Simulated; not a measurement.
NaAg2: start and end of a relaxation

Recipe of this trial structure of NaAg2: species swapped into a database cell of CaRh2 (Fd-3m, No. 227), with Na on the Ca sites and Ag on the Rh sites. The dimensions are guesses.

start.cif

```cif
data_structure
_symmetry_space_group_name_H-M 'P 1'
_symmetry_Int_Tables_number 1
_cell_length_a 5.6412
_cell_length_b 5.6412
_cell_length_c 5.6412
_cell_angle_alpha 60.000
_cell_angle_beta 60.000
_cell_angle_gamma 60.000
_cell_volume 126.94
loop_
_atom_site_label
_atom_site_type_symbol
_atom_site_fract_x
_atom_site_fract_y
_atom_site_fract_z
_atom_site_occupancy
Na1 Na 0.75000 0.75000 0.75000 1
Na2 Na 0.50000 0.50000 0.50000 1
Ag1 Ag 0.12500 0.12500 0.12500 1
Ag2 Ag 0.62500 0.12500 0.12500 1
Ag3 Ag 0.12500 0.62500 0.12500 1
Ag4 Ag 0.12500 0.12500 0.62500 1
```

Theory: DFT PBE, scalar-relativistic, plane waves, PAW. Cutoff 420 eV, Gaussian smearing, Γ-centred meshes. Cell and atoms relax first on a coarse mesh, the cell is then made exact in the group found at 0.06 to 0.08 Å, and last on a converged mesh; the steps can't lower the symmetry of their start. No spin polarisation.

end.cif

```cif
data_structure
_symmetry_space_group_name_H-M 'P 1'
_symmetry_Int_Tables_number 1
_cell_length_a 5.6718
_cell_length_b 5.6718
_cell_length_c 5.6718
_cell_angle_alpha 60.000
_cell_angle_beta 60.000
_cell_angle_gamma 60.000
_cell_volume 129.01
loop_
_atom_site_label
_atom_site_type_symbol
_atom_site_fract_x
_atom_site_fract_y
_atom_site_fract_z
_atom_site_occupancy
Na1 Na 0.75000 0.75000 0.75000 1
Na2 Na 0.50000 0.50000 0.50000 1
Ag1 Ag 0.12500 0.12500 0.12500 1
Ag2 Ag 0.62500 0.12500 0.12500 1
Ag3 Ag 0.12500 0.62500 0.12500 1
Ag4 Ag 0.12500 0.12500 0.62500 1
```

The symmetry stays Fd-3m (No. 227). The end has the cubic Laves (C15) type. The volume per atom grows by 1.6 %, from 21.2 to 21.5 Å³. The shortest distance goes from 2.82 Å (Ag–Ag) to 2.84 Å (Ag–Ag).

| Property | Result |
| --- | --- |
| Volume per atom | 21.50 Å³ |
| Density | 6.15 g/cm³ |
| Formation energy | −0.10 eV/atom |
| Gap on the 8×8×8 mesh of the 6-atom cell | 0 eV (a metal) |

The zero of energy is the elements' standard structures at the same level; no fitted shifts are applied. Whether it is stable depends on the other phases of the system, which aren't compared here.

The last run used Gaussian smearing of 0.10 eV. A structure relaxed within its symmetry needn't be a true minimum.

Run times: of two of the runs behind this (PBE cell relaxation; inputs of 6 atoms), the shorter took 18 s of wall time and the longer 56 s, on one thread of Arm Neoverse N1. Launch command: `dft run input.yaml --threads 1 --pin off --max-ram 2560MiB --backend cpu --events-out ev --progress --plain --runs-dir out`. The hosts were shared with other jobs. The program was a development build.
